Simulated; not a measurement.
**²H nuclear quadrupole resonance in Na2ZnH8S2O12**

Cell: a diffraction structure from the COD, its atoms then relaxed with PBE in this cell.

Space group P2_1/c (No. 14); a = 5.5075, b = 8.2127, c = 11.0559 Å, β = 99.96°.

```csv
site,Wyckoff,site symmetry,x,y,z
Na,4e,1,0.1212,0.0761,0.3633
Zn,2a,-1,0.0000,0.0000,0.0000
H7,4e,1,0.7661,0.9459,0.1821
H11,4e,1,0.7807,0.1382,0.1577
H15,4e,1,0.3300,0.8005,0.1366
H19,4e,1,0.2377,0.7227,0.0096
S,4e,1,0.3850,0.2888,0.1381
O27,4e,1,0.3658,0.2764,0.2726
O31,4e,1,0.2210,0.4188,0.0792
O35,4e,1,0.3268,0.1285,0.0765
O39,4e,1,0.6508,0.3270,0.1315
O43,4e,1,0.8790,0.0357,0.1661
O47,4e,1,0.1769,0.7822,0.0763
```

One atom of each set is listed.

All values are calculated (DFT, r2SCAN, plane waves and PAW, scalar-relativistic, 500 eV cutoff, Γ-centred 4×3×2 k-points, Fermi–Dirac smearing 0.02 eV), not measured.

²H: I = 1, Q = 2.858 mb (year-2017 value). Static lattice, zero field.

**Question.** Predict the zero-field ²H lines of each site.

**Answer.** For I = 1 the lines are ν± = (3/4)|C_Q|(1 ± η/3) and ν₀ = |C_Q|η/2.

```csv
site,atoms,V_zz (10²¹ V/m²),C_Q (MHz),η,line frequencies (MHz)
H7,4,2.79,0.193,0.11,"0.0102, 0.139, 0.150"
H11,4,2.90,0.201,0.12,"0.0118, 0.145, 0.156"
H15,4,3.15,0.218,0.12,"0.0125, 0.157, 0.170"
H19,4,3.19,0.220,0.13,"0.0141, 0.158, 0.172"
```

At H7, H11, H15 and H19 V_zz points along its bond to O (within 3°) in each case.

The largest force is 0.7 eV/Å, so the atoms aren't at the calculated equilibrium and relaxing them would move these values. The lattice is static: at room temperature water may turn and average the couplings of its hydrogen. The entry's hydrogen positions were far off; the other atoms hardly move on relaxation.

Hardware: 1 thread of Arm Neoverse V2 (aarch64; 8 cores open to the job, memory cap 3.0 GiB, no GPU), a shared host with a load of 0.5 a core. Wall time 3.8 min, CPU time 3.8 min, peak memory 2.3 GiB.
